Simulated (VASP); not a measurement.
Wanted: the native input for a VASP 6.6.1 run.

- Task: relaxation of cell and atoms
- Functional: PBE
- Potentials or basis: VASP PAW PBE potentials, release 64 (Ti_sv, Se)
- Cutoff: 520 eV
- k mesh: 4 × 4 × 2
- Occupations: gaussian, width 0.15 eV
- Spin: no spin polarisation
- Further INCAR settings: PREC = Normal; ALGO = Fast; EDIFF = 0.0001; IBRION = 2; EDIFFG = -0.08; NSW = 24; ISIF = 3

The structure of Ti2Se3 lies in POSCAR:

```
Ti2Se3
1.0
    4.4632399800      0.0000000000      0.0000000000
   -2.2316199900      3.8652792100      0.0000000000
    0.0000000000      0.0000000000      7.7140649200
Ti Se
2 3
Direct
    0.6666666700      0.3333333300      0.6969285100
    0.6666666700      0.3333333300      0.3030714900
    0.6666666700      0.3333333300      0.0000000000
    0.0000000000      0.0000000000      0.6914602300
    0.0000000000      0.0000000000      0.3085397700
```

The cell was built by a generator and needn't be a form met in nature.

The input as run:

INCAR

```
PREC = Normal ; ENCUT = 520
EDIFF = 1E-4 ; ISMEAR = 0
SIGMA = 0.15 ; LREAL = False
LASPH = True ; NELM = 60
ALGO = Fast ; ISIF = 3
LWAVE = False ; LCHARG = False
GGA = PE ; IBRION = 2
NSW = 24 ; EDIFFG = -0.08
```

KPOINTS

```
Automatic mesh
0
Gamma
  4 4 2
```

Potentials or basis: VASP PAW PBE potentials, release 64 (Ti_sv, Se).

Run with:

```sh
$ cat potpaw_PBE.64/Ti_sv/POTCAR potpaw_PBE.64/Se/POTCAR > POTCAR
$ mpirun -np 1 vasp_std > vasp.out
```

Results of the run:

| Item | Value |
| --- | --- |
| Relaxed volume | 30.21 Å³/atom |
| Relaxed cell | a = 3.877 Å, b = 3.877 Å, c = 11.604 Å, α = 90.00°, β = 90.00°, γ = 120.00° |
| Space group after relaxing (to 0.05 Å) | P-6m2 (No. 187) |
| Energy gained by relaxing | 356.9 meV/atom |
| Ionic steps | 24 |
| Pressure after relaxing | -0.1 GPa |
| Largest force after relaxing | 0.074 eV/Å |
| Band gap on the k mesh | none (metal or under the smearing width) |

Caveat: the k mesh is coarse (spacing up to 0.41 Å⁻¹), so the values aren't converged; this functional lacks dispersion, which binds the layers, so the pressure and a relaxed spacing across them are unreliable; the relaxation stopped at a loose force limit of 0.08 eV/Å, so its end isn't a converged minimum.

Wall time 4.8 min on 1 thread of Intel(R) Xeon(R) 6975P-C (Granite Rapids), on a shared host, peak memory 0.2 GiB.
